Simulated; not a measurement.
# Ti2C: the effect of exact exchange

Crystal: Ti2C.

```
Ti C
1.0
     3.02465    0.00000    0.00000
    -1.51232    2.61942    0.00000
     0.00000    0.00000    4.83839
Ti C
2 1
Direct
  0.33333 0.66667 0.75933
  0.66667 0.33333 0.24067
  0.00000 0.00000 0.00000
```

The cell was built by a generator and needn't be a form met in nature.

Alike in all runs:

```yaml
Program: an electronic-structure code
Task: single point
Functional: HSE06 form with a typed share of exact exchange
Potentials_or_basis: built-in PAW
Cutoff: "420 eV (not typed: the program's choice for these potentials)"
k_mesh: 5 × 5 × 3
Occupations: fermi-dirac, width 0.05 eV
Spin: no spin polarisation
```

```csv
exact exchange,pressure (GPa),largest force (eV/Å)
0.05,5.5,0.05
0.1,4.7,0.12
0.15,3.9,0.18
0.2,3.2,0.23
0.25,?,?
0.3,1.8,0.34
0.4,0.6,0.43
0.5,-0.5,0.51
```

Q: What does the run with exact exchange 0.25 give?

A: Pressure 2.5 GPa; largest force 0.29 eV/Å.

Worked out: A parabola through the other rows of the pressure, of slope -13.7 GPa per unit of exact exchange there, gives 2.5 GPa, against the run's 2.5. A parabola through the other rows of the largest force, of slope 1.05 eV/Å per unit of exact exchange there, gives 0.29 eV/Å, against the run's 0.29.

Caveats: all runs use coarse meshes; the PAW data sets come from PBE, with cores solved anew for the run's functional, which leaves a small shift of forces and pressure; the thresholds are loose for stress.

Run times: 8 timed runs behind this (inputs of 3 atoms) needed 12 to 16 s of wall time each (median 15 s), on one NVIDIA H100 GPU, with 2 threads of AMD EPYC 7R13 (Zen 3). The hosts were shared with other jobs. The program was a development build.
